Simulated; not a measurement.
The cell is Zn2TeS, ordered on the zincblende lattice (P-4m2) with 4 atoms a cell; cell and atoms were relaxed with r2SCAN. Space group P-4m2 (No. 115), tetragonal; conventional cell a = 4.082 Å, c = 5.724 Å, 23.85 Å³ an atom. S has 4 Zn at 2.39 Å; Zn has 2 S at 2.39 Å and 2 Te at 2.60 Å; Te has 4 Zn at 2.60 Å.

```xyz
4
Lattice="4.0825 0.0000 0.0000 0.0000 4.0825 0.0000 0.0000 0.0000 5.7243" Properties=species:S:1:pos:R:3 pbc="T T T"
S     0.0000    0.0000    0.0000
Zn    0.0000    2.0412    4.4726
Te    2.0412    2.0412    2.8622
Zn    2.0412    0.0000    1.2517
```

4 runs of the program on this cell differ in the functional (and in the settings that go with it). Levels are in eV from each run's valence top; v1 is the last filled band, c1 the first empty one.

Run A, mean stress +0.9 GPa (compression positive):
```
point     v5     v3     v1    c1    c2    c3
    Γ  -3.00  -0.37   0.00  2.57  4.36  4.58
    X  -4.67  -2.88  -0.33  4.84  6.06  6.64
    M  -5.67  -2.58  -2.07  3.73  4.29  4.46
```

Run B, mean stress +1.8 GPa (compression positive):
```
point     v5     v3     v1    c1    c2    c3
    Γ  -2.71  -0.32   0.00  0.97  2.73  3.03
    X  -4.30  -2.69  -0.33  3.04  4.29  4.94
    M  -5.12  -2.37  -1.94  2.30  2.85  2.85
```

Run C, mean stress 0.0 GPa (compression positive):
```
point     v5     v3     v1    c1    c2    c3
    Γ  -2.79  -0.34   0.00  1.42  3.08  3.44
    X  -4.36  -2.75  -0.33  3.47  4.78  5.32
    M  -5.21  -2.45  -2.01  2.60  3.16  3.19
```

Run D, mean stress +1.1 GPa (compression positive):
```
point     v5     v3     v1    c1    c2    c3
    Γ  -2.96  -0.38   0.00  1.92  3.67  3.91
    X  -4.60  -2.83  -0.32  4.14  5.36  5.93
    M  -5.59  -2.54  -2.05  3.06  3.62  3.77
```

Question: Match the runs to PBE, r2SCAN, HSE06, PBE0.

Answer: A is PBE0, B is PBE, C is r2SCAN, D is HSE06. In order of the gap: PBE 0.97, r2SCAN 1.42, HSE06 1.92, PBE0 2.57 eV. The stress vanishes for r2SCAN, which relaxed the cell.

Values at 0 K without nuclear motion; spin polarisation is off, and the phase may be a hypothetical one.

No spin-orbit coupling is included; it can move band edges with weight on the heavy atoms by tenths of an eV.

The stress of a hybrid is loosely converged in these runs.

The meshes of the hybrids are coarse, so their gaps aren't converged to the digits shown.

Wall time of the runs with 4 atoms in the input: PBE band structure, 4.1 s; r2SCAN single point, 5 s; PBE relaxation, 11 s; r2SCAN relaxation, 16 s; HSE06 single point, 51 s; PBE0 single point, 56 s. They ran on 2 threads (processor not recorded). Launch command: `dft run input.yaml --threads 2 --pin off --max-ram 2211MiB --backend cpu --events-out ev --progress --plain --runs-dir out`. This isn't a like-for-like benchmark. The program was a development build.
